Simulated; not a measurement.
input.yaml

```yaml
crystal:
  lattice:
    - [5.1171625913, 0.0, 0.0]
    - [-2.5585812957, 4.4315927994, 0.0]
    - [0.0, 0.0, 3.1974022167]
  atoms:
    - { symbol: Zr, position: [1.0, 0.0, 1.0] }
    - { symbol: Zr, position: [0.3333333333, 0.6666666667, 0.5] }
    - { symbol: Zr, position: [0.6666666667, 0.3333333333, 0.5] }
hamiltonian:
  xc: lda
  pseudopotentials:
    kind: paw
    paw:
      Zr: "pseudopotentials/Zr.paw"
basis:
  ecutwfc: 420
  fft_grid_basis: typed
kpoints:
  mp_grid: { grid: [8, 8, 12], shift: [0, 0, 0] }
magnetization:
  spin_polarized: false
scf:
  occupations: { method: fermi_dirac, width: 0.1 }
  lower_state_search: "off"
output:
  stress: true
```

Output

```
Warning: the record states the generating functional pbe (its physics header spells it `PBE`), which answers neither for hamiltonian.xc's functional nor for the lda family's — results may be inconsistent (PPs are generated against a specific XC)
Engine: dft, x86_64-unknown-linux-gnu
Pseudopotentials: kind: paw
Pseudopotential: Zr, paw, valence charge 12, recommended cutoff 420 eV (normal) 
Functional definition: SPW92
  exchange = slater_x
  correlation = pw_c
Crystal: 3 atoms, lattice volume = 72.508 Å³
Basis set: ecut = 420 eV, 1409 PW (Γ)
Bands: 22, of which v1, the nominal top of the filled ones, is band 18 counted from 1 (17 counted from 0)
Symmetry: 24 space group operations
Space group: P6/mmm (ITA 191), of the structure as read, at distance tolerance 4.2e-5 Å
k-points: 70 of 768
Non-local potential: Zr, projectors of the file, l = 0: 3, l = 1: 2, l = 2: 2, l = 3: 2
PAW form: soft (Blöchl's): semilocal exchange-correlation on the pseudo side does not see the compensation charge
PAW frozen core: Zr, regenerated for the run's functional, and the local potential with it (the file was generated under x = pbe(κ = 0.804, μ = 0.2195149727645171), c = pbe(β = 0.06672455060314922))
PAW one-centre angular grid: Zr, 590 points (default); XC on 64 Gauss nodes
Initial density: superposition of atomic densities (neutral atoms: chi_scale 0, normalization atom), corrected by the library's trained network
Initial wavefunctions: pseudopotential atomic-orbital guess
Functional: x = slater, c = lda
SCF iter   1: F=—  HF=-12232.243340 eV  |F-HF|=—  |Δ(HF+E_count)|=         —  Δρ=1.02e-2  dr2=1.88e-1  ethr=1.77e-3  ⟨swp⟩=4.1  Hψ=5534  notcnv=0
SCF iter   2: F=—  HF=-12232.219616 eV  |F-HF|=—  |Δ(HF+E_count)|=   2.37e-2  Δρ=3.69e-3  dr2=9.51e-3  ethr=5.22e-4  ⟨swp⟩=1.1  Hψ=2109  notcnv=0
SCF iter   3: F=—  HF=-12232.218461 eV  |F-HF|=—  |Δ(HF+E_count)|=   1.15e-3  Δρ=2.03e-3  dr2=2.39e-3  ethr=2.64e-5  ⟨swp⟩=1.4  Hψ=1575  notcnv=0
SCF iter   4: F=—  HF=-12232.217956 eV  |F-HF|=—  |Δ(HF+E_count)|=   5.05e-4  Δρ=3.68e-4  dr2=1.31e-4  ethr=6.63e-6  ⟨swp⟩=2.4  Hψ=2603  notcnv=0
SCF iter   5: F=—  HF=-12232.217925 eV  |F-HF|=—  |Δ(HF+E_count)|=   3.12e-5  Δρ=4.77e-5  dr2=2.81e-6  ethr=3.63e-7  ⟨swp⟩=2.1  Hψ=1912  notcnv=0
SCF iter   6: F=—  HF=-12232.217924 eV  |F-HF|=—  |Δ(HF+E_count)|=   9.50e-7  Δρ=8.12e-6  dr2=5.57e-8  ethr=2.78e-10  ⟨swp⟩=3.0  Hψ=6287  notcnv=0
SCF iter   7: F=-12232.217924 eV  HF=-12232.217924 eV  |F-HF|=6.69e-10  |Δ(HF+E_count)|=   1.05e-8  Δρ=1.47e-6  dr2=1.85e-9  ethr=1.55e-10  ⟨swp⟩=2.0  Hψ=4764  notcnv=0
SCF 1 converged in 7 iterations: F = -12232.217924 eV  dr2 = 1.85e-9
SCF converged after 7 iterations
Free energy (F): -12232.217924 eV
Harris-Foulkes:  -12232.217924 eV  (|F-HF|=6.69e-10)
Internal energy: -12232.109623 eV  (E = F + TS)
E sigma→0 (E₀):  -12232.163773 eV
Entropy (-TS):   -0.108302 eV (-36.101 meV/atom)
Fermi energy:    12.983901 eV
--- Per-component energies (eV) ---
  E_band       = -322.424913
  E_kinetic    = 995.204075
  E_local      = -1957.883444  (includes V_loc(G=0)·N_el)
  E_nonlocal   = 254.303907
  E_hartree    = 602.833997
  E_xc         = -478.795434
  E_vxc        = -568.406155  (∫ρ·V_xc dr)
  E_paw        = -8547.848727  (= ΣΔE_a)
  E_vpaw       = -251.311977  (= ΣTr[D̂ρ^β])
  E_aug_tail   = 0.000069  (compensation charges beyond the density's cutoff)
  E_ewald      = -3101.035268
  E_core_change = 1.111203  (= ΣΔE_core)
  E_smearing   = -0.108302  (= −TS)
  E_closure    = 0.000000  (closes the sum)
  Σ components = -12232.217924   (vs F -12232.217924, Δ=0.00e0)
--- Stress (GPa, compression-positive) ---
       -9.914270       0.000000       0.000000
        0.000000      -9.914270       0.000000
        0.000000       0.000000     -10.020157
  P = ⅓ Tr σ = -9.9496 GPa (-99.496 kbar)
```

Launched by

```sh
dft run input.yaml --threads 2 --pin off --max-ram 5120MiB --backend cpu --events-out ev --progress --plain --runs-dir out
```

On 2 threads of Intel(R) Xeon(R) 6975P-C (Granite Rapids) (shared host) this took about 2 s of wall time and 3.6 s of CPU time.
